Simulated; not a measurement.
## GdCu₂Si₂ in the ThCr2Si2-type structure

Method: PBE, scalar-relativistic; collinear spin; PAW, 420 eV, Γ-centred 10×10×10 mesh, 0.05 eV Gaussian smearing. The datasets are the program's generated set soft_2.

```
CELL_PARAMETERS angstrom
-2.00586 2.00586 4.98539
2.00586 -2.00586 4.98539
2.00586 2.00586 -4.98539
ATOMIC_POSITIONS crystal
Gd 0.00000 0.00000 0.00000
Cu 0.75000 0.25000 0.50000
Cu 0.25000 0.75000 0.50000
Si 0.38135 0.38135 0.00000
Si 0.61865 0.61865 0.00000
```

The Crystallography Open Database holds a cell of this formula and space group, from which this one stands far in volume, proportions or bonds. The database's entry of this formula in the relaxed cell's space group, I4/mmm, has axes of 3.922 × 3.922 × 9.993 Å and 15.37 Å³/atom (1988), the relaxed one 4.012 × 4.012 × 9.971 Å and 16.05.

Magnetic state: ferromagnetic, site spin moments Gd 6.96 μB.

The geometry was relaxed with PBE and stays fixed; the gap of the first row includes a band path, the others are on their meshes. A negative pressure means that the level wants a smaller cell.

```csv
level,k-mesh,gap (eV),P (GPa),largest spin moment (μB),f electrons (Löwdin),rough cost (core-min)
PBE,10×10×10,metal,0.0,6.96,7.12,–
PBEsol,10×10×10,metal,-4.6,6.95,7.12,–
```

Task: What do the gap, the largest spin moment and the pressure become under r²SCAN (10×10×10, 500 eV)?

Result: Gap zero (metallic), pressure -2.0 GPa, largest spin moment 7.06 μB; cost about 7 core-minutes.

Task: And under LDA (10×10×10): gap, the largest spin moment, pressure?

Result: Gap zero (metallic), pressure -8.0 GPa, largest spin moment 6.93 μB.

**Reading the ladder.**

To first order a pressure P at this geometry moves the equilibrium volume by ΔV/V ≈ P/B0, with B0 = 113 GPa from PBE's equation of state: r²SCAN −2.03/112.8 = −1.8 %, about 15.8 Å³/atom; PBEsol −4.61/112.8 = −4.1 %, about 15.4 Å³/atom; LDA −7.98/112.8 = −7.1 %, about 14.9 Å³/atom (from 16.05). These are estimates, not relaxations, and those over 6 % overshoot where the cell shrinks, since it stiffens.

The pressures rise from LDA over PBEsol to PBE. The gradient terms favour an uneven density and so weaken the binding; PBEsol's are smaller than PBE's, and LDA has none.

No row holds spin–orbit coupling, which matters for elements this heavy.

Without a U the 4f levels of Gd lie too near the Fermi level, so their share of the states there, and what hangs on it, is overstated. The run wasn't fully tested for a lower electronic state.

Levels after the first row that show no cost went on from its state.

Pressures are a third of the stress tensor's trace; costs are rough, on shared cores (AMD EPYC (Zen 3)).

The gadolinium moment barely depends on the functional, running from 6.93 to 7.06 μB, as expected for trivalent Gd. Its half-filled 4f shell is compact and strongly exchange-split, so changes in the functional that alter the bonding hardly touch its spin. The metallic character comes instead from the broad Cu–Si and Gd 5d states.

The lattice is more sensitive. PBE's excess volume over the database entry lies entirely in the basal plane, where the axis is 4.012 Å against 3.922 Å, while the c axis is slightly short. This suggests that the in-plane metallic bonding is described as too weak, whereas the short Si–Si contacts along c help to hold the layers together. PBEsol's estimated volume comes closest to the entry, but the trace of the stress cannot show whether it would also correct the axial ratio.

The ferromagnetic alignment should not be read as the ground state: the compound is known to order antiferromagnetically at low temperature, through weak exchange carried by the conduction electrons, and no antiparallel arrangement was compared here.
